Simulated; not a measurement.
The elements of this relaxed trial crystal are hidden behind letters.

```
lattice vectors (Å)
   6.1821    0.0000    0.0000
   0.0000    6.1821    0.0000
   0.0000    0.0000    6.1821
fractional positions
X 0.5000 0.5000 0.5000
Z 0.5000 0.0000 0.0000
Z 0.0000 0.0000 0.5000
Z 0.0000 0.5000 0.0000
Q 0.0000 0.5000 0.5000
Q 0.5000 0.5000 0.0000
Q 0.0000 0.0000 0.0000
Q 0.5000 0.0000 0.5000
```

All numbers below come from an electronic-structure code, DFT PBE, scalar-relativistic, plane waves, PAW. The final run on the 8-atom cell used 420 eV, a Γ-centred 6×6×6 mesh, 0.10 eV smearing and no spin polarisation.

```
Space group                              : Pm-3m (No. 221)
Conventional cell                        : a = 6.182 Å
Volume per atom                          : 29.53 Å³
Density                                  : 7.42 g/cm³
Formation energy                         : −0.53 eV/atom
Gap on the 6×6×6 mesh of the 8-atom cell : 0 eV (the bands meet within 0.015 eV)
```

Energies are uncorrected and count from the elements' standard states at the same level.

Task: X is a p-block element of period 5, Z is a p-block element of period 6 and Q is a p-block element of period 4. Which elements are they?

Result: X = Sn, Z = Pb, Q = Se, so the formula is SnPb3Se4. Density times volume gives a mean mass of 7.42 × 29.53/1.6605 = 132.0 u per atom, and this set has 132.0 u. Sn is surrounded by 6 Se at 3.09 Å; Pb has 6 Se at 3.09 Å; Se on a site of symmetry 4/mmm has 2 Sn at 3.09 Å and 4 Pb at 3.09 Å; 1 more site not described. Other sets within the hints have nearly the same mass, so mass alone doesn't settle it; this one was computed.

Spin–orbit coupling, which can matter for Pb, is left out. The zero gap may come from the functional, which often closes small gaps. Symmetry constrained the relaxation, so the result can be a saddle point.

Wall-clock times with 8 atoms in the input, where recorded: PBE single point, 26 s; PBE cell relaxation, 3.8 min. They ran on one thread of Intel Xeon at 2.5 GHz (Skylake/Cascade Lake). Launch command: `dft run input.yaml --threads 1 --pin off --max-ram 2560MiB --backend cpu --events-out ev --progress --plain --runs-dir out`. This isn't a like-for-like benchmark. The hosts were shared, and the program was a development build.
